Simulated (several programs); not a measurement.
What each method gives for SnSe₂ (1T monolayer)

SnSe₂ as a 1T monolayer, relaxed with r2SCAN in the unnamed code, was computed with several methods. The sheet's in-plane cell has a = 3.835 Å, b = 3.835 Å (γ = 120.0°), and its outermost atoms lie 3.15 Å apart along the normal. Sn has 6 Se at 2.72 Å; Se has 3 Sn at 2.72 Å. Computed, not measured; no magnetism was allowed, and whether the structure is a known phase isn't checked.

```
Sn Se
1.0
     3.83519    0.00000    0.00000
    -1.91760    3.32137    0.00000
     0.00000    0.00000   30.06503
Sn Se
1 2
Direct
  0.00000 0.00000 0.29935
  0.33333 0.66667 0.35169
  0.66667 0.33333 0.24701
```
Two periodic directions, a and b.

Gaps and times are for a single point on this cell. Times are rough, from shared hosts (AMD EPYC 7R13 Processor; Arm Neoverse V2; NVIDIA H100 80GB HBM3), and each method has its own mesh and cell size. PM6 (MOPAC), PM7 (MOPAC), GFN1-xTB (tblite), GFN2-xTB (tblite) treat a cluster of cells at its zone centre, which samples few k points: where these miss a band edge, the gap comes out too large for that reason alone. Gaps from k meshes are read at a limited set of points (mesh, symmetry points, PBE's band edges), so each method's own least gap may be somewhat smaller. xTB and the PM methods were fitted mostly to molecules, and can miss a solid's gap by electronvolts. Minimal bases can be far off for gaps. Times of the plane-wave ladder aren't listed, since it ran on unlike processors and cards. GLLB-SC's gap includes the derivative discontinuity. d marks a direct gap, i an indirect one (no mark: not told apart).

| method | kind | gap (eV) | atoms computed | processor time |
| --- | --- | --- | --- | --- |
| PM6 (MOPAC) | semi-empirical | 4.75 | cluster | – |
| PM7 (MOPAC) | semi-empirical | 4.30 | cluster | – |
| GFN1-xTB (tblite) | tight binding | 1.54 | cluster | – |
| GFN2-xTB (tblite) | tight binding | 0.65 | cluster | – |
| light PBE (260 eV and a coarse mesh) | light plane-wave | 0.84 i | 3 | 3.6 s |
| PBE/single zeta (GPAW) | small basis | 1.17 i | 3 | – |
| LDA | semilocal | 0.71 i | 3 | – |
| PBE | semilocal | 0.84 i | 3 | – |
| r2SCAN | semilocal | 1.13 i | 3 | – |
| PBE+SOC | semilocal | 0.82 i | 3 | – |
| HSE06 | hybrid | 1.49 i | 3 | – |
| GLLB-SC (GPAW) | model potential | 1.63 | 3 | – |
| Hartree-Fock | exact exchange | 6.72 i | 3 | – |
| r2SCANh | hybrid | 1.60 i | 3 | – |
| PBE0 | hybrid | 2.15 i | 3 | – |
| HSE06+SOC | hybrid | 1.44 i | 3 | – |

Against HSE06 (1.49 eV) and with closed or daggered gaps left aside, the nearest gap at the points sampled is that of HSE06+SOC (-0.05 eV) and the farthest that of Hartree-Fock (+5.23 eV). HSE06 is only a yardstick of convenience, and nearness to it can be luck.

Only the rows marked +SOC include spin-orbit coupling.
